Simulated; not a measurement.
Set up this calculation, as the native input.

```yaml
Task: single point
Functional: PBE
Potentials_or_basis: built-in PAW
Cutoff: "420 eV (not typed: the program's choice for these potentials)"
k_mesh: 8 × 8 × 8
Occupations: fermi-dirac, width 0.05 eV
Spin: no spin polarisation
```

GePd:

```xyz
2
Lattice="3.1717 0.0000 0.0000 0.0000 3.1717 0.0000 0.0000 0.0000 3.1717" Properties=species:S:1:pos:R:3 pbc="T T T"
Ge    0.0000    0.0000    0.0000
Pd    1.5858    1.5858    1.5858
```

The cell was built by a generator and needn't be a form met in nature.

These files were run (other wordings do the same):

input.yaml

```yaml
crystal:
  lattice:
    - [3.17167, 0.0, 0.0]
    - [0.0, 3.17167, 0.0]
    - [0.0, 0.0, 3.17167]
  atoms:
    - { symbol: Ge, position: [0.0, 0.0, 0.0] }
    - { symbol: Pd, position: [0.5, 0.5, 0.5] }
hamiltonian:
  xc: pbe
  pseudopotentials: { kind: paw }
kpoints:
  mp_grid: { grid: [8, 8, 8] }
scf:
  occupations: { method: fermi_dirac, width: 0.05 }
output:
  forces: true
  stress: true
  eigenvalues: true
```

Potentials or basis: built-in PAW.

Run with:

```bash
$ dft run input.yaml --threads 2 --pin off --max-ram 5632MiB --backend cpu --events-out ev --progress --plain --runs-dir out
```

It gave:

```json
{
 "Pressure": "0.3 GPa",
 "Band gap on the k mesh": "none (metal or under the smearing width)"
}
```

Run time: 0.9 s on 2 threads of AMD EPYC 7R43 64-Core Processor (Zen 3), with other jobs on the host, peak memory 0.36 GiB.
